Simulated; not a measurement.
CuO:

```
Cu O
1.0
     3.17550    0.00000    0.00000
     0.00000    3.17550    0.00000
     0.00000    0.00000    4.64953
Cu O
2 2
Cartesian
  0.0000 0.0000 0.0000
  1.5877 1.5877 0.0000
  1.5877 0.0000 1.2414
  0.0000 1.5877 3.4081
```

The cell was built by a generator and needn't be a form met in nature.

Base run:

| Property | Result |
| --- | --- |
| Program | unnamed code |
| Functional | PBE |
| Potentials or basis | built-in PAW |
| Cutoff | 420 eV (not typed: the program's choice for these potentials) |
| k mesh | 8 × 8 × 6 |
| Occupations | fermi-dirac, width 0.05 eV |
| Spin | no spin polarisation |

Its results: band gap on the k mesh none (metal or under the smearing width); pressure 16.8 GPa; largest force 0.903 eV/Å.

Question: The run is repeated on the same cell with these changes: functional from PBE to PBEsol; hubbard terms from none to Cu d U = 4.5 eV; hubbard projectors from none to ortho-atomic (the default). What comes out?

Answer: Band gap on the k mesh none (metal or under the smearing width); pressure 11.7 GPa; largest force 0.825 eV/Å.

Several settings changed at once, so the effect can't be laid on one alone.

Caveats: the run has no spin polarisation; so large a pressure means that the cell lies far from this level's equilibrium, or that cutoff or potentials fall short (some runs); semilocal functionals often make such compounds metallic where correlation or magnetic order opens a gap, which also shifts bond lengths (some runs); U without spin polarisation on a metal has little footing (some runs); the PAW data sets come from PBE, with cores solved anew for the run's functional, which leaves a small shift of forces and pressure (some runs).

Wall times with 4 atoms in the input: PBE band structure, 5.4 s; PBEsol+U band structure, 7.9 s. They ran on 2 threads of Arm Neoverse V1. Launch command: `dft run input.yaml --threads 2 --pin off --max-ram 5632MiB --backend cpu --events-out ev --progress --plain --runs-dir out`. Each time covers all that its run computed. The hosts were shared, and the program was a development build.
